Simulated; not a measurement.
What DFT gives for Cd₇Ge

```
CELL_PARAMETERS angstrom
-0.00736 4.44470 4.15786
4.38728 -0.08766 4.23816
4.31132 4.44904 -0.01170
ATOMIC_POSITIONS crystal
Cd 0.02880 0.96119 0.00671
Cd 0.05077 0.98431 0.50938
Cd 0.94645 0.53893 0.03071
Cd 0.98920 0.45304 0.56082
Cd 0.57098 0.93840 0.99291
Ge 0.51807 0.01074 0.53146
Cd 0.46181 0.56891 0.97837
Cd 0.59619 0.50350 0.44308
```

Level: PBE, no spin polarisation; 420 eV; 4×4×4 (shifted by 0.5, 0.5, 0 steps) mesh; fermi-dirac occupations (width 0.1 eV); the program, fixed geometry.

Question: Where is the largest force?

Answer: The largest is on Cd3: 6.85 eV/Å, components (-6.02, 1.77, 2.75). It makes 150° with the line to a nearest neighbour, Cd8 at 2.31 Å, pointing away from it.

Question: What does the stress say?

Answer: The pressure is 15.0 GPa (compression positive), so with the atoms held at these fractions the cell would first expand; the forces are large, so a full relaxation may end otherwise. The principal stresses 10.2, 14.9, 19.9 GPa differ, so its shape would change too.

Question: Is there a gap?

Answer: It is a metal, with about 3.6 states/eV a cell as the mean within 0.25 eV of the Fermi level.

Question: Is it stable against the elements?

Answer: 0.47 eV an atom against the elements' usual phases (free molecules for gases, crystals otherwise, with no correction for O₂ or N₂), so at this geometry it isn't bound against them. Relaxing would lower it.

Question: Describe some of the short contacts.

Answer: Cd–Cd at 2.31 Å: least valence density 0.64 e/Å³ and ELF 0.19 there. Ge–Cd at 2.76 Å: least valence density 0.28 e/Å³ and ELF 0.31 there. These are pseudo-fields; inside the PAW spheres they differ from the all-electron ones.

Origin: a cell with a point defect, so it need not be a known compound. Caveats: the k mesh is coarse if the cell is a metal; atoms or cell far from equilibrium.

Timing: the run behind this (8 atoms in its input) took 59 s of wall time on 2 threads (processor not recorded). The program was a development build.
